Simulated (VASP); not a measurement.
Runs of VASP 6.6.1 on SmS. It takes space group F-43m (No. 216, cubic). Conventional cell: a = 6.599 Å, b = 6.599 Å, c = 6.599 Å, α = 90.00°, β = 90.00°, γ = 90.00°. Around Sm (site symmetry -43m) lie 4 S at 2.86 Å. S (site symmetry -43m) is surrounded by 4 Sm at 2.86 Å. Measurements of this composition are mostly on another form, of space group No. 225.

```tsv
level	gap on the mesh (eV)	pressure (GPa)	moment (μB)	relaxed volume (Å³/atom)
vdW-DF-cx	none	0.0	6.00	32.42
PBEsol	none	0.0	6.00	32.00
PBE	none	-0.1	6.00	(b)
rev-vdW-DF2	none	0.0	6.00	(a)
revPBE	none	0.0	6.00	35.21
```

Alike in all rows: task relaxation of cell and atoms; potentials or basis VASP PAW PBE potentials, release 64 (Sm, S); spin collinear, ferromagnetic start; cell relaxed; k mesh 5 × 5 × 5; cutoff (eV) 600; smearing fermi-dirac 0.05 eV.

Estimate the missing entries.

(a) 33.01; (b) 34.10.

Caveats: the magnetic or orbital state may not be the lowest; spin-orbit coupling is left out, which moves the levels of the heavy elements; without U or exact exchange the f levels are misplaced, which can close gaps and shift moments and volumes; the PAW data sets were made with another functional, which shifts forces and pressure a little (some runs).

A k mesh can miss the band edges, and the runs leave out spin-orbit coupling on Sm.

A gap of «none» marks a metal or a gap under the smearing width.

Not every run made on this cell is shown here.

Wall times with 2 atoms in the input: revPBE cell relaxation, 87 s; PBE cell relaxation, 2 min; PBEsol cell relaxation, 2.6 min; rev-vdW-DF2 cell relaxation, 9.2 min; vdW-DF-cx cell relaxation, 10 min. They ran on one MPI rank of Intel Xeon 6975P-C (Granite Rapids). Launch command: `mpirun -np 1 vasp_std > vasp.out`. This isn't a like-for-like benchmark. The hosts were shared with other jobs.
